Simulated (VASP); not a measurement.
TiCl2F:

```xyz
8
Lattice="2.9500 -4.9000 0.0000 2.9500 4.9000 0.0000 -1.7923 0.0000 5.5161" Properties=species:S:1:pos:R:3 pbc="T T T"
Ti    2.9500    3.2634    0.0000
Ti    2.9500   -3.2634    0.0000
Cl    4.0217    1.7150    1.2411
Cl    0.0860   -1.7150    4.2750
Cl    4.0217   -1.7150    1.2411
Cl    0.0860    1.7150    4.2750
F     3.1682    0.0000    4.4129
F     0.9395    0.0000    1.1032
```

The cell was built by a generator and needn't be a form met in nature.

- Program: VASP 6.6.1
- Task: relaxation of cell and atoms
- Functional: PBE
- Potentials or basis: VASP PAW PBE potentials, release 64 (Ti_sv, Cl, F)
- Cutoff: 520 eV
- k mesh: 3 × 3 × 3
- Occupations: gaussian, width 0.15 eV
- Spin: no spin polarisation

At the start: pressure 7.1 GPa; volume 19.93 Å³/atom.

**Question.** How do energy, volume and symmetry change on relaxing?

**Answer.** Over 16 steps the energy falls by 217.0 meV/atom and the volume is 21.69 Å³/atom (+8.8 %); space group C2/m (No. 12, to 0.05 Å).

The path:
```
step  energy change (eV)  largest force (eV/Å)  pressure (GPa)  volume (Å³)
   1              0.0000                2.6569            7.06       159.47
   2             -0.9914                1.3195           -5.46       180.24
   3             -1.1961                1.5313           -2.99       173.35
   4             -1.4195                0.9829            0.59       166.71
   5             -1.4208                0.8682            0.33       167.11
   6             -1.5413                0.6822            0.75       166.46
   7             -1.6062                0.3644            1.57       165.42
   8             -1.6641                0.2540            0.06       168.78
   9             -1.6650                0.2448           -0.31       169.36
  10             -1.6912                0.1612            0.29       169.09
  11             -1.6928                0.2062            0.56       168.97
  12             -1.7106                0.1161            0.26       170.41
  13             -1.7180                0.1651           -0.04       171.95
  14             -1.7302                0.1559            0.09       172.38
  15             -1.7310                0.1613            0.21       172.53
  16             -1.7358                0.0726            0.11       173.49
```

Final structure:
```cif
data_structure
_symmetry_space_group_name_H-M 'P 1'
_symmetry_Int_Tables_number 1
_cell_length_a 5.6339
_cell_length_b 5.6339
_cell_length_c 6.4215
_cell_angle_alpha 99.083
_cell_angle_beta 99.083
_cell_angle_gamma 116.792
_cell_volume 173.49
loop_
_atom_site_label
_atom_site_type_symbol
_atom_site_fract_x
_atom_site_fract_y
_atom_site_fract_z
_atom_site_occupancy
Ti1 Ti 0.16929 0.83071 0.00000 1
Ti2 Ti 0.83071 0.16929 0.00000 1
Cl1 Cl 0.58215 0.92755 0.24321 1
Cl2 Cl 0.41785 0.07245 0.75679 1
Cl3 Cl 0.92755 0.58215 0.24321 1
Cl4 Cl 0.07245 0.41785 0.75679 1
F1 F 0.82305 0.82305 0.84442 1
F2 F 0.17695 0.17695 0.15558 1
```

Caveat: the k mesh is coarse (spacing up to 0.43 Å⁻¹), so the values aren't converged; this functional lacks dispersion, which binds the layers, so the pressure and a relaxed spacing across them are unreliable; the relaxation stopped at a loose force limit of 0.08 eV/Å, so its end isn't a converged minimum.

Cost: the PBE cell relaxation behind this (8 atoms in its input) took 5.6 min of wall time on one MPI rank of Intel Xeon Platinum 8488C (Sapphire Rapids). Launch command: `mpirun -np 1 vasp_std > vasp.out`. The host was shared, so the time is rough.
